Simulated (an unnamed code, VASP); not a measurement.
# HfB3: VASP beside the unnamed code

```
CELL_PARAMETERS angstrom
2.65010 1.53003 3.33325
-2.65010 1.53003 3.33325
0.00000 -3.06007 3.33325
ATOMIC_POSITIONS crystal
Hf 0.50000 0.50000 0.50000
Hf 0.00000 0.00000 0.00000
B 0.93353 0.56647 0.75000
B 0.75000 0.93353 0.56647
B 0.56647 0.75000 0.93353
B 0.06647 0.43353 0.25000
B 0.25000 0.06647 0.43353
B 0.43353 0.25000 0.06647
```

Alike in both runs: functional PBE; k mesh 9 × 9 × 9; occupations gaussian, width 0.1 eV; no spin polarisation.

The unnamed code relaxed the structure, and its values are those at the end. VASP's run is a single point on that final structure, the one shown.

```csv
,VASP,unnamed code
version,VASP 6.6.1,unnamed code
potentials or method,"VASP PAW PBE potentials, release 64 (Hf_pv, B)","scalar-relativistic, plane waves, PAW"
plane-wave cutoff (eV),520,420
valence electrons in the cell,38,70
```

|  | VASP | unnamed code | unnamed code less VASP |
| --- | --- | --- | --- |
| gap on the k mesh at the Fermi level (eV) | none | none | - |
| pressure (GPa) | 0.0 | 0.0 | +0.03 |

A gap of «none» marks a metal or a gap that the smearing closes. The functional is the same, so the differences come from potentials, cutoffs and numerics. The two sets of potentials don't hold the same shells in valence.

The runs have no spin-orbit coupling, so splittings on Hf are missing.

Cost of the runs:

- unnamed code: 138 s of wall time on 1 thread (processor not recorded), started by `dft run input.yaml --threads 1 --pin off --max-ram 2560MiB --backend cpu --events-out ev --progress --plain --runs-dir out`.

Each run was timed once on a host shared with other jobs, which can slow it. The unnamed code's time covers its whole relaxation, of 4 steps. The unnamed code was a development build. These times show the scale of the cost.
